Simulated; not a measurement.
Method: DFT PBE, scalar-relativistic, plane waves, PAW. The screen uses 420 eV, coarse Γ-centred meshes (up to 0.6 Å⁻¹ on the start cell), Gaussian smearing of 0.15 eV, tolerances of 0.08 eV/Å and 0.8 GPa and 16 steps at most, with the symmetry of each start kept. No spin polarisation. Energies are free energies per atom, good to about 0.1 eV/atom between metallic cells, end volumes are rough, and groups of ends are read at 0.1 Å.

Two unrelaxed guesses for RbBH₄:

Cell 1.

```
Rb B H
1.0
     4.39065    0.00000    0.00000
     0.00000    4.39065    0.00000
     0.00000    0.00000    4.19661
Rb B H
1 1 4
Cartesian
  2.1953 2.1953 0.0000
  0.0000 0.0000 0.0000
  3.2592 0.0000 0.0000
  1.1314 0.0000 0.0000
  0.0000 3.2592 0.0000
  0.0000 1.1314 0.0000
```

Cell 2.

```
Rb B H
1.0
     2.56713   -3.48711    0.00000
     2.56713    3.48711    0.00000
    -0.75244    0.00000    5.56983
Rb B H
1 1 4
Direct
  0.50000 0.50000 0.50000
  0.00000 0.00000 0.00000
  0.83905 0.16095 0.50000
  0.16095 0.83905 0.50000
  0.50000 0.50000 0.00000
  0.00000 0.00000 0.50000
```

Task: Does the order of the two change on relaxation?

Result: As given, cell 1 is lower by 0.67 eV/atom. Relaxed, cell 1 is lower by 0.79 eV/atom, so the order holds. Cell 1 goes from P4/mmm at 13.5 Å³/atom to P4/mmm at 14.4 Å³/atom and gains 0.19 eV/atom. Cell 2 goes from C2/m at 16.6 Å³/atom to Cmmm at 15.8 Å³/atom and gains 0.08 eV/atom. The closest pair in cell 1 goes from B–H at 1.13 Å to B–H at 1.30 Å. The closest pair in cell 2 goes from H–H at 1.12 Å to H–H at 1.02 Å. At the end: counting H atoms around B and Rb (those within 1.25 times the shortest such distance or 1.15 times the sum of covalent radii; the shortest distance is added where it is long for a bond), cell 1 has Rb 8, B 4 and cell 2 has Rb 10, B 8 from 2.5 Å. The lowest end among all the guesses of this search lies 0.19 eV/atom under the better of the two.

With hydrogen, zero-point motion can shift such differences by 10 meV/atom or more.

Time and hardware: of two of the runs behind this (PBE cell relaxation; inputs of 6 atoms), the shorter took 4.4 s of wall time and the longer 5.6 s, on one thread of Arm Neoverse V2. Launch command: `dft run input.yaml --threads 1 --pin off --max-ram 2560MiB --backend cpu --events-out ev --progress --plain --runs-dir out`. The hosts were shared, so the times are rough. The program was a development build.
